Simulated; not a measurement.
Molecular dynamics on a 2×2×1 supercell (16 atoms) of CaO (NiAs type), relaxed with r2SCAN. Forces come from r2SCAN: Langevin thermostat and barostat (NPT), 1300 K, steps of 3 fs. Computed, non-magnetic; the trajectory is short and the cell small, so nothing here is a converged average. The structure comes from a prototype and may be hypothetical.

```yaml
crystal:
  lattice:
    - [6.6398732697, 0.0, 0.0]
    - [-3.3199366349, 5.7502989295, 0.0]
    - [0.0, 0.0, 5.8143085363]
  atoms:
    - { symbol: Ca, position: [0.0, 0.0, 0.0] }
    - { symbol: Ca, position: [0.0, 0.0, 0.5] }
    - { symbol: O, position: [0.1666666667, 0.3333333333, 0.25] }
    - { symbol: O, position: [0.3333333333, 0.1666666667, 0.75] }
    - { symbol: Ca, position: [0.0, 0.5, 0.0] }
    - { symbol: Ca, position: [0.0, 0.5, 0.5] }
    - { symbol: O, position: [0.1666666667, 0.8333333333, 0.25] }
    - { symbol: O, position: [0.3333333333, 0.6666666667, 0.75] }
    - { symbol: Ca, position: [0.5, 0.0, 0.0] }
    - { symbol: Ca, position: [0.5, 0.0, 0.5] }
    - { symbol: O, position: [0.6666666667, 0.3333333333, 0.25] }
    - { symbol: O, position: [0.8333333333, 0.1666666667, 0.75] }
    - { symbol: Ca, position: [0.5, 0.5, 0.0] }
    - { symbol: Ca, position: [0.5, 0.5, 0.5] }
    - { symbol: O, position: [0.6666666667, 0.8333333333, 0.25] }
    - { symbol: O, position: [0.8333333333, 0.6666666667, 0.75] }
kpoints:
  mp_grid: { grid: [3, 3, 3] }
hamiltonian:
  xc: r2scan
scf:
  occupations: { method: fermi_dirac, width: 0.112 }
md:
  ensemble: npt_langevin
  temperature: 1300
  timestep: 3.0
  n_steps: 40
  initial_velocities: maxwell_boltzmann
  seed: 7153
```

Command: `dft run input.yaml --threads 4 --pin off --max-ram 3686MiB --backend cpu --events-out ev --progress --plain --runs-dir out`. It ended after 7.6 min on 4 threads of Arm Neoverse V1, on a shared host; peak host memory 1.4 GiB.

```csv
step,t (fs),T (K),free energy F from step 0 (meV/atom),kinetic energy (meV/atom),pressure (GPa),volume (Å³/atom),largest force (eV/Å)
0,0,1219,0.0,157.5,1.22,13.87,0.00
1,3,1273,5.0,164.5,1.34,13.88,0.52
2,6,1036,18.9,133.9,1.29,13.89,1.06
3,9,1015,39.6,131.2,1.55,13.91,1.61
4,12,862,65.2,111.5,1.79,13.93,2.17
5,15,606,90.0,78.4,1.91,13.95,2.62
6,18,491,109.6,63.4,2.02,13.97,2.84
7,21,408,121.5,52.7,1.96,14.00,2.79
8,24,470,124.5,60.7,1.83,14.03,2.61
9,27,478,120.1,61.8,1.52,14.07,2.43
10,30,629,112.1,81.3,1.28,14.09,2.46
11,33,630,103.4,81.5,0.90,14.12,2.53
12,36,712,94.9,92.1,0.61,14.15,2.53
13,39,864,88.4,111.7,0.41,14.18,2.49
14,42,997,82.8,128.9,0.23,14.20,2.38
15,45,1132,79.4,146.4,0.12,14.23,2.21
16,48,1134,80.2,146.5,0.01,14.25,2.08
17,51,1204,85.5,155.6,0.06,14.28,2.18
18,54,1108,94.4,143.2,0.07,14.31,2.36
19,57,902,104.7,116.5,0.03,14.34,2.60
20,60,767,113.9,99.2,-0.03,14.38,2.80
21,63,698,121.9,90.2,-0.12,14.43,2.96
22,66,736,126.3,95.2,-0.14,14.47,3.00
23,69,801,126.6,103.6,-0.21,14.51,2.89
24,72,887,124.6,114.6,-0.36,14.55,2.66
25,75,953,121.7,123.1,-0.66,14.60,2.33
26,78,914,119.9,118.2,-1.16,14.65,2.04
27,81,884,118.9,114.3,-1.70,14.69,2.06
```

The temperature starts at 1219 K, is lowest at step 7 (408 K, 21 fs) and ends at 884 K. The thermostat hasn't had time to restore it. The atoms start on their lattice sites with kinetic energy alone, so much of it first passes into potential energy. The job's limit cut the run after 27 of 40 steps.

Positions (Å) and forces (eV/Å) at step 27:
```
cell (Å): 6.768 0.000 0.000; -3.384 5.861 0.000; 0.000 0.000 5.926
Ca   0.092   0.023   0.227    -0.390   1.041   0.070
Ca   0.175  -0.087   3.178    -0.488   1.771  -0.014
O   -0.044   2.129   1.688     1.026  -0.840  -0.608
O    1.751   0.818   4.791     0.713   0.793  -0.818
Ca  -1.722   3.052   0.081     1.866  -0.866   0.050
Ca  -1.656   2.976   2.973     1.501  -0.736   0.787
O   -1.557   4.876   1.702    -0.303   0.627  -0.544
O    0.220   3.930   4.359     0.014  -0.054   0.774
Ca   3.467  -0.011   0.150     0.557  -0.093  -0.575
Ca   3.440  -0.069   3.030     0.781   0.146   0.968
O    3.571   2.118   1.538    -0.919  -0.817  -0.149
O    5.133   0.842   4.648    -0.157   0.561  -0.170
Ca   1.944   2.963  -0.167    -1.288  -0.094   1.102
Ca   1.922   3.087   2.934    -1.492  -0.837  -0.629
O    1.918   4.783   1.594    -0.350   0.765  -0.260
O    3.674   4.093   4.573    -1.071  -1.366   0.015
```
